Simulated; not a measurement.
Level of theory: DFT PBE, scalar-relativistic, plane waves, PAW. Settings: cutoff 420 eV, Γ-centred meshes spaced at most about 0.3 Å⁻¹, and about 0.25 Å⁻¹ or finer for metals (2π included), Gaussian smearing. No spin polarisation.

These are static total energies at zero pressure.

Two relaxed structures of Zr4Cl:

A.

```cif
data_structure
_symmetry_space_group_name_H-M 'P-3m1'
_symmetry_Int_Tables_number 164
_cell_length_a 3.2549
_cell_length_b 3.2549
_cell_length_c 11.9812
_cell_angle_alpha 90.000
_cell_angle_beta 90.000
_cell_angle_gamma 120.000
_cell_volume 109.93
loop_
_atom_site_label
_atom_site_type_symbol
_atom_site_symmetry_multiplicity
_atom_site_Wyckoff_symbol
_atom_site_fract_x
_atom_site_fract_y
_atom_site_fract_z
_atom_site_occupancy
Zr1 Zr 2 d 0.66667 0.33333 0.81754 1
Zr2 Zr 2 d 0.66667 0.33333 0.39345 1
Cl1 Cl 1 a 0.00000 0.00000 0.00000 1
```

B.

```cif
data_structure
_symmetry_space_group_name_H-M 'P2/m'
_symmetry_Int_Tables_number 10
_cell_length_a 6.4748
_cell_length_b 5.0978
_cell_length_c 6.8025
_cell_angle_alpha 90.000
_cell_angle_beta 102.194
_cell_angle_gamma 90.000
_cell_volume 219.46
loop_
_atom_site_label
_atom_site_type_symbol
_atom_site_symmetry_multiplicity
_atom_site_Wyckoff_symbol
_atom_site_fract_x
_atom_site_fract_y
_atom_site_fract_z
_atom_site_occupancy
Zr1 Zr 2 n 0.75466 0.50000 0.52718 1
Zr2 Zr 2 m 0.06439 0.00000 0.29509 1
Zr3 Zr 2 m 0.56556 0.00000 0.30707 1
Zr4 Zr 2 n 0.76419 0.50000 0.02310 1
Cl1 Cl 2 m 0.74220 0.00000 0.00115 1
```

Problem. Which would you expect to be lower, and how large is the difference?

Solution. A is lower, by 37 meV/atom. A has space group P-3m1 (No. 164), 22.0 Å³/atom and no gap on its mesh; B has space group P2/m (No. 10), 21.9 Å³/atom and no gap. In A, around Zr on its first site lie 3 Cl at 2.88 Å and 9 Zr at 3.15–3.25 Å; around Zr on its second site lie 12 Zr at 3.15–3.25 Å; Cl is surrounded by 6 Zr at 2.88 Å and 6 Cl at 3.25 Å. In B, around Zr on its first site lie 13 Zr at 2.96–3.88 Å; Zr on its second site is surrounded by 2 Cl at 2.57–2.59 Å, 6 Zr at 2.96–3.25 Å and 7 Zr at 3.49–3.92 Å; Cl has 6 Zr at 2.56–2.59 Å, 1 Cl at 3.13 Å and 1 Cl at 3.34 Å; 2 more sites not described. Origin: A, invented; B, invented, then shaken at random and relaxed again. The lowest form computed isn't among them: it has space group P-3m1 (No. 164), 24.0 Å³/atom and lies 194 meV/atom below the best shown.

A magnetic state wasn't ruled out in cells without spin, among them P-3m1. Cells relaxed within their symmetry can be saddle points. Some types were kept out of the candidates beforehand, so the set may lack a known form.
